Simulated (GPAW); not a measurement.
Crystal: GaF.

```
Ga F
1.0
     0.00000    2.57696    2.57696
     2.57696    0.00000    2.57696
     2.57696    2.57696    0.00000
Ga F
1 1
Direct
  0.25000 0.25000 0.25000
  0.00000 0.00000 0.00000
```

The cell was built by a generator and needn't be a form met in nature.

```yaml
Program: GPAW 26.7.0
Task: relaxation of cell and atoms
Functional: PBEsol
Dispersion: D4
Potentials_or_basis: PAW data sets generated in the run's folder for this functional
Cutoff: 800 eV
Basis: pw
k_mesh: 9 × 9 × 9
Occupations: fermi-dirac, width 0.05 eV
Spin: no spin polarisation
```

At the start: pressure 8.2 GPa; volume 17.11 Å³/atom.

Question: Where does the relaxation end?

Answer: Over 13 steps the energy falls by 121.1 meV/atom and the volume is 21.14 Å³/atom (+23.5 %); space group F-43m (No. 216, to 0.05 Å).

Step by step:
| step | energy change (eV) | largest force (eV/Å) | pressure (GPa) | volume (Å³) |
| --- | --- | --- | --- | --- |
| 1 | 0.0000 | 0.0000 | 8.23 | 34.23 |
| 2 | -0.0248 | 0.0000 | 7.36 | 34.68 |
| 3 | -0.0662 | 0.0000 | 5.84 | 35.56 |
| 4 | -0.1118 | 0.0000 | 4.09 | 36.83 |
| 5 | -0.1542 | 0.0000 | 3.16 | 38.40 |
| 6 | -0.2054 | 0.0000 | 3.91 | 40.27 |
| 7 | -0.2426 | 0.0000 | -0.70 | 42.55 |
| 8 | -0.2427 | 0.0000 | -0.67 | 42.53 |
| 9 | -0.2426 | 0.0000 | -0.61 | 42.50 |
| 10 | -0.2426 | 0.0000 | -0.53 | 42.46 |
| 11 | -0.2424 | 0.0000 | -0.42 | 42.41 |
| 12 | -0.2424 | 0.0000 | -0.30 | 42.35 |
| 13 | -0.2421 | 0.0000 | -0.15 | 42.28 |

Final structure:
```
Ga F
1.0
     0.00000    2.76505    2.76505
     2.76505    0.00000    2.76505
     2.76505    2.76505    0.00000
Ga F
1 1
Direct
  0.25000 0.25000 0.25000
  0.00000 0.00000 0.00000
```

Caveat: the data sets keep Ga 3d, Li 1s and Be 1s frozen, and some such compounds lay over 1.5 % in volume off other programs; the real-space grid changes only in steps as the cell moves; the volume moved by over 15 % at a fixed basis, so the end points are rough.

Timing: the PBEsol+D4 cell relaxation behind this (2 atoms in its input) needed 6.1 min of wall time on one thread of Arm Neoverse V2. The host was shared, so the time is rough.
